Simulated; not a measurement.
An input:

```yaml
crystal:
  lattice:
    - [-2.9984756505, 2.9984756505, 1.6371677052]
    - [2.9984756505, -2.9984756505, 1.6371677052]
    - [2.9984756505, 2.9984756505, -1.6371677052]
  atoms:
    - { symbol: Tl, position: [0.0, 0.0, 0.0] }
    - { symbol: Tl, position: [0.75, 0.25, 0.5] }
hamiltonian:
  xc: rpbe
  pseudopotentials:
    kind: paw
    paw:
      Tl: "pseudopotentials/Tl.paw"
basis:
  ecutwfc: 420
  fft_grid_basis: typed
kpoints:
  mp_grid: { grid: [11, 11, 8], shift: [0, 0, 0] }
magnetization:
  spin_polarized: false
scf:
  occupations: { method: fermi_dirac, width: 0.1 }
relax:
  max_steps: 60
  f_tol: 0.01
  cell: {}
output:
  write_density: true
  write_potential: true
  elf: true
  volumetric_format: npy
```

and its output:

```
Warning: crystal.symmetry: narrowed to the stabiliser of the k-point mesh — unitary ops 16 → 4; excluded 12 operations that carry a point of the 11×11×8 mesh (shift [0, 0, 0]) off the mesh (the run samples exactly the mesh kpoints.mp_grid names, as under crystal.symmetry.detect: false, and its converged state has the mesh's symmetry, not the crystal's; ε∞, the Born charges and the force constants of a linear response (`dielectric:` by the response, `phonons.method: dfpt`) are averaged over those of the crystal's operations that the state keeps within a tolerance, where `mesh_tensors`, `unaveraged_element` or `gamma_mean_max_change_ev_ang2` stands beside them; a row that `dielectric.field_direction` solves alone is averaged likewise, with nothing beside; a Γ-centred mesh of equal divisions is mapped onto itself by every operation and keeps the whole group, as does a half-shifted one under kpoints.further_shifts: images)
Engine: dft, aarch64-unknown-linux-gnu
Pseudopotentials: kind: paw
Pseudopotential: Tl, paw, valence charge 13, recommended cutoff 420 eV (normal) 
Functional definition: RPBE
  parameter kappa = 0.804
  parameter beta = 0.06672455060314922
  exchange = rpbe_x(kappa = kappa, mu = beta*pi^2/3)
  correlation = pbe_c(beta = beta)
Crystal: 2 atoms, lattice volume = 58.878 Å³
Basis set: ecut = 420 eV, 1157 PW (Γ), exchange–correlation on 64×64×64 points (8 copies of the dense FFT grid, shifted against one another)
Bands: 17, of which v1, the nominal top of the filled ones, is band 13 counted from 1 (12 counted from 0)
Symmetry: 4 space group operations
k-points: 270 of 968
Non-local potential: Tl, projectors of the file, l = 0: 2, l = 1: 2, l = 2: 2, l = 3: 1
PAW form: soft (Blöchl's): semilocal exchange-correlation on the pseudo side does not see the compensation charge
PAW frozen core: Tl, regenerated for the run's functional, and the local potential with it (the file was generated under x = pbe(κ = 0.804, μ = 0.2195149727645171), c = pbe(β = 0.06672455060314922))
PAW one-centre angular grid: Tl, 590 points (default); XC on 64 Gauss nodes
Initial density: superposition of atomic densities (neutral atoms: chi_scale 0, normalization atom), corrected by the library's trained network
Initial wavefunctions: pseudopotential atomic-orbital guess
Functional: x = rpbe, c = pbe(β = 0.06672455060314922)
SCF iter   1: F=—  HF=-22917.874921 eV  |F-HF|=—  |Δ(HF+E_count)|=         —  Δρ=1.65e-3  dr2=1.55e-3  ethr=1.77e-3  ⟨swp⟩=5.7  Hψ=22732  notcnv=0
SCF iter   2: F=—  HF=-22917.872579 eV  |F-HF|=—  |Δ(HF+E_count)|=   2.34e-3  Δρ=7.77e-4  dr2=3.56e-4  ethr=5.98e-6  ⟨swp⟩=2.4  Hψ=9660  notcnv=0
SCF iter   3: F=—  HF=-22917.872490 eV  |F-HF|=—  |Δ(HF+E_count)|=   8.92e-5  Δρ=1.39e-4  dr2=7.06e-6  ethr=1.37e-6  ⟨swp⟩=2.0  Hψ=8098  notcnv=0
SCF iter   4: F=—  HF=-22917.872497 eV  |F-HF|=—  |Δ(HF+E_count)|=   7.21e-6  Δρ=4.49e-5  dr2=1.57e-6  ethr=2.72e-8  ⟨swp⟩=2.2  Hψ=7886  notcnv=0
iter 5 did not close the SCF: its close was put off for the readings that it lacked (scf_convergence_deferred on its scf_iter line)
SCF iter   5: F=-22917.872497 eV  HF=-22917.872497 eV  |F-HF|=4.36e-8  |Δ(HF+E_count)|=   6.36e-8  Δρ=1.05e-5  dr2=9.05e-8  ethr=6.03e-9  ⟨swp⟩=2.0  Hψ=8111  notcnv=0
SCF iter   6: F=-22917.872497 eV  HF=-22917.872497 eV  |F-HF|=3.69e-9  |Δ(HF+E_count)|=   4.89e-8  Δρ=2.98e-6  dr2=7.23e-9  ethr=3.48e-10  ⟨swp⟩=5.7  Hψ=25777  notcnv=0
SCF 1 converged in 6 iterations: F = -22917.872497 eV  dr2 = 7.23e-9
...
SCF iter   3: F=—  HF=-22918.187537 eV  |F-HF|=—  |Δ(HF+E_count)|=   2.99e-7  Δρ=6.95e-7  dr2=5.80e-10  ethr=7.79e-11  ⟨swp⟩=2.0  Hψ=8192  notcnv=0
SCF iter   4: F=—  HF=-22918.187537 eV  |F-HF|=—  |Δ(HF+E_count)|=  5.78e-10  Δρ=2.36e-7  dr2=1.06e-10  ethr=2.23e-12  ⟨swp⟩=2.2  Hψ=6026  notcnv=0
SCF iter   5: F=-22918.187537 eV  HF=-22918.187537 eV  |F-HF|=1.09e-11  |Δ(HF+E_count)|=  1.09e-11  Δρ=6.49e-8  dr2=4.38e-12  ethr=1.00e-12  ⟨swp⟩=5.1  Hψ=19841  notcnv=0
SCF 35 converged in 5 iterations: F = -22918.187537 eV  dr2 = 4.38e-12
relax step  35: F+E_penalty+E_count = -22918.18753690 eV  Δ(F+E_penalty+E_count) = -2.376e-5 eV  max|allowed force component| = 4.013e-3 eV/Å  Δτ_max = 0.0000 Å  P = +0.006 GPa  Ω = 67.963 Å³  stress off target by 3.68e-2 GPa  SCF on the basis re-selected at this cell (its energy is not comparable with the rows above)  (5 SCF iters)
basis re-selected at this cell: Δ(F+E_penalty+E_count) = -2.376e-5 eV, ΔP = -0.001 GPa vs the last step (what re-selecting the basis moved, of the pressure what is left beyond the Pulay correction that the steps carried, after the strain that the cell walked since its last selection, with what the two solves' SCF thresholds leave and, on support functions, any second-order correction that the steps lacked; it is no measure of the basis error at this ecutwfc). This SCF's stress stands 3.68e-2 GPa from its target on what of the cell is left free (relax.cell.stress_tol is 5.00e-2 GPa) and its largest allowed force component is 4.01e-3 eV/Å (relax.f_tol is 1.00e-2 eV/Å): within both
SCF converged after 5 iterations
Free energy (F): -22918.187537 eV
Harris-Foulkes:  -22918.187537 eV  (|F-HF|=1.09e-11)
Internal energy: -22918.141573 eV  (E = F + TS)
E sigma→0 (E₀):  -22918.164555 eV
Entropy (-TS):   -0.045964 eV (-22.982 meV/atom)
Fermi energy:    8.370896 eV
--- Per-component energies (eV) ---
  E_band       = -36.651872
  E_kinetic    = 665.650077
  E_local      = -1955.950485  (includes V_loc(G=0)·N_el)
  E_nonlocal   = 633.594526
  E_hartree    = 723.417382
  E_xc         = -461.450035
  E_vxc        = -282.348444  (∫ρ·V_xc dr)
  E_paw        = -20357.329161  (= ΣΔE_a)
  E_vpaw       = -544.432406  (= ΣTr[D̂ρ^β])
  E_aug_tail   = 0.000068  (compensation charges beyond the density's cutoff)
  E_ewald      = -2166.271980
  E_core_change = 0.198036  (= ΣΔE_core)
  E_smearing   = -0.045964  (= −TS)
  E_closure    = 0.000000  (closes the sum)
  Σ components = -22918.187537   (vs F -22918.187537, Δ=0.00e0)
--- Forces (eV/Å), atoms counted from 1 ---
  atom   1  Tl    -0.00401319     0.00401319     0.00000000
  atom   2  Tl     0.00401319    -0.00401319     0.00000000
  max |Σ_I F_I| component: 8.67e-19 eV/Å
--- Stress (GPa, compression-positive) ---
        0.024955       0.008458       0.010770
        0.008458       0.024955       0.010770
        0.010770       0.010770      -0.032544
  P = ⅓ Tr σ = 0.0058 GPa (0.058 kbar)
--- Band table (eV; the first three rows and the last of 270) ---
  k-point 0: bands = ["-3.3389", "-3.3186", "-3.2882", "-3.1926", "-3.1774", "-3.0768", "-3.0647", "-2.9877", "-2.9743", "-2.8616", "-0.6850", "2.8857", "6.0366", "14.3308", "16.6627", "16.6809", "16.9890"]
  k-point 1: bands = ["-3.3465", "-3.3097", "-3.2634", "-3.1895", "-3.1567", "-3.0554", "-3.0511", "-2.9850", "-2.9728", "-2.9037", "-0.4506", "3.0335", "6.3304", "12.2760", "15.3633", "15.9412", "16.3204"]
  k-point 2: bands = ["-3.3695", "-3.3449", "-3.2153", "-3.1615", "-3.0881", "-3.0348", "-2.9989", "-2.9818", "-2.9707", "-2.9577", "0.2583", "3.4342", "7.1781", "9.5344", "12.4471", "14.3675", "15.3048"]
  k-point 269: bands = ["-3.4059", "-3.4059", "-3.3281", "-3.3281", "-3.0075", "-3.0075", "-2.9103", "-2.9103", "-2.8322", "-2.8322", "3.1906", "3.1906", "6.2575", "6.2575", "13.4060", "13.4060", "14.2692"]
--- Relaxed structure (32 steps of the walk, 29 accepted, 3 SCFs on fresh bases) ---
  F+E_penalty+E_count = -22918.18753690 eV   max|allowed force component| = 4.013e-3 eV/Å   (the final SCF, on the basis selected at the relaxed cell)
  cell:  # Å, volume = 67.9628 Å³
    - [-4.264115346045285, 4.1814291466215625, 1.7347464140939797]
    - [4.1814291466215625, -4.264115346045285, 1.7347464140939797]
    - [2.3643635927698132, 2.3643635927698132, -1.886186339775955]
  atoms:
    - { symbol: Tl, position: [-0.002518225007809563, 0.002518225007809563, 0.0] }
    - { symbol: Tl, position: [0.7525182250078093, 0.24748177499219046, 0.4999999999999998] }
```

The RPBE relaxation behind this (2 atoms in its input) took 6.8 min of wall time on 2 threads of Arm Neoverse N1. The host was shared, so the time is rough. The program was a development build.
